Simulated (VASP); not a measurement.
# HfSiO4 (I4_1/amd) in VASP: elastic constants with PBE

Aim: the elastic constants of HfSiO4 with PBE.

Everything below comes from runs of VASP 6.6.1. Logs are shortened: lines on timing, memory, paths and dates and some standing lists are left out, and cuts for length are marked.

### 1 The crystal as given

It takes space group I4_1/amd (No. 141, tetragonal). Conventional cell: a = 6.621 Å, b = 6.621 Å, c = 6.006 Å, α = 90.00°, β = 90.00°, γ = 90.00°. Hf (site symmetry -4m2) is surrounded by 8 O at 2.13 to 2.27 Å. Si (site symmetry -4m2) has 4 O at 1.64 Å as nearest neighbours. O (site symmetry m) is surrounded by 1 Si at 1.64 Å.

The cell was built by a generator and needn't be a form met in nature.

### 2 Elastic constants, PBE

POSCAR

```
HfSiO4
1.0
   -3.3104500000      3.3104500000      3.0029000000
    3.3104500000     -3.3104500000      3.0029000000
    3.3104500000      3.3104500000     -3.0029000000
Hf Si O
2 2 8
Direct
    0.0000000000      0.0000000000      0.0000000000
    0.7500000000      0.2500000000      0.5000000000
    0.5000000000      0.5000000000      0.0000000000
    0.2500000000      0.7500000000      0.5000000000
    0.1336540000      0.3184000000      0.8152540000
    0.5031460000      0.3184000000      0.1847460000
    0.2468540000      0.9316000000      0.3152540000
    0.6163460000      0.9316000000      0.6847460000
    0.6816000000      0.8663460000      0.1847460000
    0.6816000000      0.4968540000      0.8152540000
    0.0684000000      0.3836540000      0.3152540000
    0.0684000000      0.7531460000      0.6847460000
```

INCAR.step1

```
ALGO = Normal ; EDIFF = 1E-8
EDIFFG = -0.002 ; ENCUT = 520
GGA = PE ; IBRION = 2
ISIF = 3 ; ISMEAR = 0
KPAR = 4 ; LASPH = True
LCHARG = False ; LREAL = False
LWAVE = False ; NELM = 100
NSW = 40 ; PREC = Accurate
SIGMA = 0.03
```

INCAR.step2

```
ALGO = Normal ; EDIFF = 1E-8
ENCUT = 520 ; GGA = PE
IBRION = 6 ; ISIF = 3
ISMEAR = 0 ; KPAR = 4
LASPH = True ; LCHARG = False
LREAL = False ; LWAVE = False
NELM = 100 ; NFREE = 2
NSW = 1 ; POTIM = 0.015
PREC = Accurate ; SIGMA = 0.03
```

KPOINTS

```
k-points
0
Gamma
  6 6 6
```

Potentials or basis: VASP PAW PBE potentials, release 64 (Hf_pv, Si, O).

Command:

```bash
> cat potpaw_PBE.64/Hf_pv/POTCAR potpaw_PBE.64/Si/POTCAR potpaw_PBE.64/O/POTCAR > POTCAR
> cp INCAR.step1 INCAR
> mpirun -np 4 vasp_std > vasp.out
> cp CONTCAR POSCAR
> cp INCAR.step2 INCAR
> mpirun -np 4 vasp_std > vasp.out
```

OUTCAR:

```text
EDIFF = 1E-8
   ENCUT = 520
   GGA = PE
   IBRION = 6
   ISIF = 3
   ISMEAR = 0
   LASPH = True
   LREAL = False
   NELM = 100
   NFREE = 2
   NSW = 1
   POTIM = 0.015
   PREC = Accurate

 ion  position               nearest neighbor table
   1  0.000  0.000  0.000-   7 2.13  12 2.13  11 2.13   8 2.13   5 2.27   9 2.27   6 2.27  10 2.27
                             3 3.00   3 3.00   2 3.64   2 3.64   2 3.64   2 3.64
   2  0.750  0.250  0.500-   6 2.13  10 2.13   9 2.13   5 2.13   8 2.27  11 2.27  12 2.27   7 2.27
                             4 3.00   4 3.00   1 3.64   1 3.64   1 3.64   1 3.64
   3  0.500  0.500  0.000-   5 1.64   9 1.64   6 1.64  10 1.64   1 3.00   1 3.00
   4  0.250  0.750  0.500-   8 1.64  11 1.64   7 1.64  12 1.64   2 3.00   2 3.00
   5  0.134  0.318  0.815-   3 1.64   2 2.13   1 2.27
   6  0.503  0.318  0.185-   3 1.64   2 2.13   1 2.27
   7  0.247  0.932  0.315-   4 1.64   1 2.13   2 2.27
   8  0.616  0.932  0.685-   4 1.64   1 2.13   2 2.27
   9  0.682  0.866  0.185-   3 1.64   2 2.13   1 2.27
  10  0.682  0.497  0.815-   3 1.64   2 2.13   1 2.27
  11  0.068  0.384  0.315-   4 1.64   1 2.13   2 2.27
  12  0.068  0.753  0.685-   4 1.64   1 2.13   2 2.27

  LATTYP: Found a body centered tetragonal cell.
 ALAT       =     6.6209378773
 C/A-ratio  =     0.9071159518

  Lattice vectors:

 A1 = (  -3.3104689387,   3.3104689387,   3.0029791823)
 A2 = (   3.3104689387,  -3.3104689387,   3.0029791823)
 A3 = (   3.3104689387,   3.3104689387,  -3.0029791823)

Analysis of symmetry for initial positions (statically):
=====================================================================
 Subroutine PRICEL returns:
 Original cell was already a primitive cell.

 Routine SETGRP: Setting up the symmetry group for a
 body centered tetragonal supercell.

 Subroutine GETGRP returns: Found 16 space group operations
 (whereof  8 operations were pure point group operations)
 out of a pool of 16 trial point group operations.

The static configuration has the point symmetry D_2d.
 The point group associated with its full space group is D_4h.

Analysis of symmetry for dynamics (positions and initial velocities):
=====================================================================
 Subroutine PRICEL returns:
 Original cell was already a primitive cell.

 Routine SETGRP: Setting up the symmetry group for a
 body centered tetragonal supercell.

 Subroutine GETGRP returns: Found 16 space group operations
 (whereof  8 operations were pure point group operations)
 out of a pool of 16 trial point group operations.

The dynamic configuration has the point symmetry D_2d.
 The point group associated with its full space group is D_4h.

 Subroutine INISYM returns: Found 16 space group operations
 (whereof  8 operations are pure point group operations),
 and found     1 'primitive' translations

----------------------------------------------------------------------------------------

                                     Primitive cell

  volume of cell :     131.6411

  direct lattice vectors                    reciprocal lattice vectors
    -3.310468939  3.310468939  3.002979182     0.000000000  0.151036004  0.166501321
     3.310468939 -3.310468939  3.002979182     0.151036004  0.000000000  0.166501321
     3.310468939  3.310468939 -3.002979182     0.151036004  0.151036004  0.000000000

  length of vectors
     5.562040377  5.562040377  5.562040377     0.224798942  0.224798942  0.213597165

  position of ions in fractional coordinates (direct lattice)
     0.000000000  0.000000000  0.000000000
     0.750000000  0.250000000  0.500000000
     0.500000000  0.500000000  0.000000000
     0.250000000  0.750000000  0.500000000
     0.133642986  0.318354530  0.815288457
     0.503066073  0.318354530  0.184711543
     0.246933927  0.931645470  0.315288457
     0.616357014  0.931645470  0.684711543
     0.681645470  0.866357014  0.184711543
     0.681645470  0.496933927  0.815288457
     0.068354530  0.383642986  0.315288457
     0.068354530  0.753066073  0.684711543

[... 109 lines left out ...]
  Thomas-Fermi vector in A             =   2.489593
   LORBIT       =      0    0 simple, 1 ext, 2 COOP (PROOUT), +10 PAW based schemes
   GGA     = PE    functional components
   LHFCALC =     F    Hartree Fock is set to
   AEXX    =    0.0000 exact exchange contribution
   IVDW    =     0    specifies the selected vdW correction
   LEPSILON=     F    determine dielectric tensor
   LRPA    =     F    only Hartree local field effects (RPA)
 finite differences with symmetry
 non-spin polarized calculation
 Gauss-broadening in eV      SIGMA  =   0.03
  energy-cutoff  :      520.00
  volume of cell :      131.64
 maximum number of plane-waves:      3579
 NGX is ok and might be reduce to    42
   NGX = 21   NGY = 21   NGZ = 21

--------------------------------------- Ionic step        1  -------------------------------------------

 number of electron      76.0000013 magnetization

 Free energy of the ion-electron system (eV)
  ---------------------------------------------------
  ext. energy  EPLUGINS =         0.00000000
  ---------------------------------------------------
  free energy    TOTEN  =      -108.66604003 eV

  energy without entropy =     -108.66604003  energy(sigma->0) =     -108.66604003

------------------------ aborting loop because EDIFF is reached ----------------------------------------

  FORCE on cell =-STRESS in cart. coord.  units (eV):
  Direction    XX          YY          ZZ          XY          YZ          ZX
  --------------------------------------------------------------------------------------
  -------------------------------------------------------------------------------------
  Total        0.0083529      0.0083529     -0.0022025      0.0000000      0.0000000      0.0000000
  in kB        0.1016613      0.1016613     -0.0268065      0.0000000      0.0000000      0.0000000
  external PRESSURE =       0.0588387 kB  Pullay stress =       0.0000000 kB
[... 119 lines left out ...]
  FREE ENERGIE OF THE ION-ELECTRON SYSTEM (eV)
  ---------------------------------------------------
  free  energy   TOTEN  =      -108.6191106560 eV

  energy  without entropy=     -108.6191106560  energy(sigma->0) =     -108.61911066

[... ionic steps 4 to 24 ...]

--------------------------------------- Ionic step       25  -------------------------------------------

 number of electron      76.0000012 magnetization

------------------------ aborting loop because EDIFF is reached ----------------------------------------
[... 87 lines left out ...]
--------------------------------------- Ionic step       27  -------------------------------------------

 number of electron      76.0000014 magnetization

 Free energy of the ion-electron system (eV)
  ---------------------------------------------------
  ext. energy  EPLUGINS =         0.00000000
  ---------------------------------------------------
  free energy    TOTEN  =      -108.66387889 eV

  energy without entropy =     -108.66387889  energy(sigma->0) =     -108.66387889

 E-fermi :   3.3295     XC(G=0): -10.9861

 val. band max:        3.1264893512   @ k =   0.0000   0.0000   0.0000
 cond. band min:       8.4645789696   @ k =   0.3333   0.3333   0.1667
 fundamental gap:      5.3380896184
 Fermi energy:         3.3295317845

 k-point     1 :       0.0000    0.0000    0.0000
  band No.  band energies     occupation
      1     -26.2600      2.00000
      2     -26.2596      2.00000
      3     -26.1948      2.00000
      4     -26.1829      2.00000
      5     -26.0959      2.00000
      6     -26.0944      2.00000
[... 1141 lines left out ...]
     44      10.2072      0.00000
     45      10.8753      0.00000

 [... further k-points ...]

------------------------ aborting loop because EDIFF is reached ----------------------------------------

  FORCE on cell =-STRESS in cart. coord.  units (eV):
  Direction    XX          YY          ZZ          XY          YZ          ZX
  --------------------------------------------------------------------------------------
  -------------------------------------------------------------------------------------
  Total        0.0777940     -0.1066315     -0.0836657      0.0000000     -0.1553124      0.0000000
  in kB        0.9468160     -1.2977905     -1.0182786      0.0000000     -1.8902770      0.0000000
  external PRESSURE =      -0.4564177 kB  Pullay stress =       0.0000000 kB
[... 27 lines left out ...]
  FREE ENERGIE OF THE ION-ELECTRON SYSTEM (eV)
  ---------------------------------------------------
  free  energy   TOTEN  =      -108.6638788910 eV

  energy  without entropy=     -108.6638788910  energy(sigma->0) =     -108.66387889

 INTERNAL STRAIN TENSORS FROM STRAINED CELLS
 ============================================

 INTERNAL STRAIN TENSOR FOR ION    1 for displacements in x,y,z  (eV/Angst):
          X           Y           Z          XY          YZ          ZX
  --------------------------------------------------------------------------------
  x    -0.00000     0.00000     0.00000    -0.00000    -0.00000     2.47761
  y     0.00000    -0.00000     0.00000    -0.00000    -2.46051     0.00000
  z     0.02034    -0.01983    -0.00000     0.00001    -0.00001    -0.00000

 INTERNAL STRAIN TENSORS FROM DISPLACED ATOMS
 ============================================

 INTERNAL STRAIN TENSOR FOR ION    1 for displacements in x,y,z  (eV/Angst):
          X           Y           Z          XY          YZ          ZX
  --------------------------------------------------------------------------------
  x     0.00000     0.00000     0.00000     0.00000     0.00000     2.49101
  y     0.00000     0.00000     0.00000     0.00000    -2.49101     0.00000
  z    -0.03711     0.03711     0.00000     0.00000     0.00000     0.00000
[... 8 lines left out ...]
 INTERNAL STRAIN TENSOR FOR ION   12 for displacements in x,y,z  (eV/Angst):
          X           Y           Z          XY          YZ          ZX
  --------------------------------------------------------------------------------
  x   -17.07950     1.21299    -6.32708     0.00000     0.00000    11.93953
  y     0.00000    -0.00000     0.00000    -0.68280     1.34672     0.00000
  z     8.31665    -4.56938     5.79293     0.00000     0.00000   -10.59132

 Eigenvectors and eigenvalues of the dynamical matrix
   1 f  =   29.616355 THz   186.085048 2PiTHz  987.895274 cm-1   122.483348 meV
   2 f  =   28.533353 THz   179.280346 2PiTHz  951.770216 cm-1   118.004414 meV
   3 f  =   28.284468 THz   177.716553 2PiTHz  943.468292 cm-1   116.975107 meV
   4 f  =   27.356982 THz   171.888989 2PiTHz  912.530701 cm-1   113.139336 meV
   5 f  =   26.904598 THz   169.046572 2PiTHz  897.440776 cm-1   111.268425 meV
   6 f  =   26.904598 THz   169.046572 2PiTHz  897.440776 cm-1   111.268425 meV
[... 25 lines left out ...]
  32 f  =    4.406518 THz    27.686970 2PiTHz  146.985625 cm-1    18.223887 meV
  33 f  =    4.403210 THz    27.666187 2PiTHz  146.875290 cm-1    18.210207 meV
  34 f/i=    0.001237 THz     0.007774 2PiTHz    0.041270 cm-1     0.005117 meV
  35 f/i=    0.001237 THz     0.007774 2PiTHz    0.041270 cm-1     0.005117 meV
  36 f/i=    0.001312 THz     0.008246 2PiTHz    0.043779 cm-1     0.005428 meV

 ELASTIC MODULI CONTR FROM IONIC RELAXATION (kBar)
 Direction    XX          YY          ZZ          XY          YZ          ZX
 --------------------------------------------------------------------------------
 XX        -796.9582    393.6277    -92.9211     -0.0000      0.0000     -0.0000
 YY         393.6277   -796.9582    -92.9211      0.0000     -0.0000      0.0000
 ZZ         -92.9211    -92.9211   -142.2246     -0.0000     -0.0000     -0.0000
 XY          -0.0000      0.0000     -0.0000    -11.4732     -0.0000      0.0000
 YZ           0.0000      0.0000      0.0000     -0.0000   -480.5243     -0.0000
 ZX          -0.0000      0.0000     -0.0000      0.0000     -0.0000   -480.5243
 --------------------------------------------------------------------------------

 TOTAL ELASTIC MODULI (kBar)
 Direction    XX          YY          ZZ          XY          YZ          ZX
 --------------------------------------------------------------------------------
 XX        4084.7043    642.4084   1451.3367     -0.0000      0.0000     -0.0000
 YY         642.4084   4084.7043   1451.3367      0.0000     -0.0000      0.0000
 ZZ        1451.3367   1451.3367   4654.0604     -0.0000     -0.0000     -0.0000
 XY          -0.0000      0.0000     -0.0000    520.7283     -0.0000      0.0000
 YZ           0.0000      0.0000      0.0000     -0.0000   1081.1414     -0.0000
 ZX          -0.0000      0.0000     -0.0000      0.0000     -0.0000   1081.1414
 --------------------------------------------------------------------------------
```

Run time: 29 min. Hardware: 4 MPI ranks of Intel Xeon 6975P-C (Granite Rapids), shared host; peak memory 0.97 GiB.

What came out:

- Voigt bulk modulus: 221 GPa
- Highest phonon frequency at Γ, LO-TO splitting left out: 988 cm⁻¹

Phonon frequencies in cm⁻¹ (negative: imaginary):
| q point | frequencies |
| --- | --- |
| (0.000, 0.000, 0.000) | 0 0 0 147 147 159 159 207 207 235 235 251 259 275 327 327 366 366 385 400 412 412 422 524 524 548 574 614 841 841 897 897 913 943 952 988 |

Elastic tensor in Voigt notation (GPa, in the Cartesian axes of the cell as first typed):
```
408  64 145   0   0   0
 64 408 145   0   0   0
145 145 465   0   0   0
  0   0   0 108   0   0
  0   0   0   0 108   0
  0   0   0   0   0  52
```

Clamped-ion elastic tensor (GPa):
```
488  25 154   0   0   0
 25 488 154   0   0   0
154 154 480   0   0   0
  0   0   0 156   0   0
  0   0   0   0 156   0
  0   0   0   0   0  53
```
